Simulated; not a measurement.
Two states of NiPtF6

```yaml
crystal:
  lattice:
    - [5.32538, 0.00000, 0.00000]
    - [-0.12759, 5.21155, 0.00000]
    - [0.00000, 0.00000, 19.42942]
  atoms:
    - { symbol: Ni, position: [0.63029, 0.34206, 0.46092] }
    - { symbol: F, position: [0.84960, 0.00227, 0.43975] }
    - { symbol: F, position: [0.11361, 0.96517, 0.55949] }
    - { symbol: F, position: [0.95539, 0.53841, 0.48919] }
    - { symbol: F, position: [0.44474, 0.63078, 0.48493] }
    - { symbol: F, position: [0.62695, 0.19710, 0.56252] }
    - { symbol: F, position: [0.33360, 0.12940, 0.43748] }
    - { symbol: Pt, position: [0.13956, 0.83229, 0.45968] }
```

Single point with r2SCAN, dipole correction along c. Cutoff 500 eV, PAW datasets, 4×4×1 (shifted by 0.5, 0, 0 steps) k mesh, methfessel-paxton filling (width 0.0143 eV).

State A: no moments (no spin polarisation). State B: Ni1 up, F6 up (collinear spin).

Compare the two self-consistent states.

State B is lower by 214.3 meV an atom at zero smearing.

```
state  free energy (meV/atom)  largest moment in a small sphere (μB)  net moment (μB/cell)  gap on mesh (eV)  pressure (GPa)  largest force (eV/Å)
    A                   214.3                                   0.00                  0.00             metal            -0.6                  5.32
    B                     0.0                                   1.63                  2.00              0.17            -0.2                  4.76
```

Origin: a slab in vacuum, so it need not be a known compound. Caveats: the exchange-correlation potential is rough where the density is thin; an odd or shifted mesh can miss the band edges, so this level's true gap may be smaller; no spin-orbit coupling, which can shift this gap by tenths of an eV; atoms or cell far from equilibrium; gaps of Fe, Co and Ni magnets come out low on these datasets; stress is the mean over slab and vacuum; the k mesh is coarse if the cell is a metal.

Of two timed runs behind this (inputs of 8 atoms), the shorter took 84 s of wall time and the longer 2.2 min, on one thread (processor not recorded). The program was a development build.
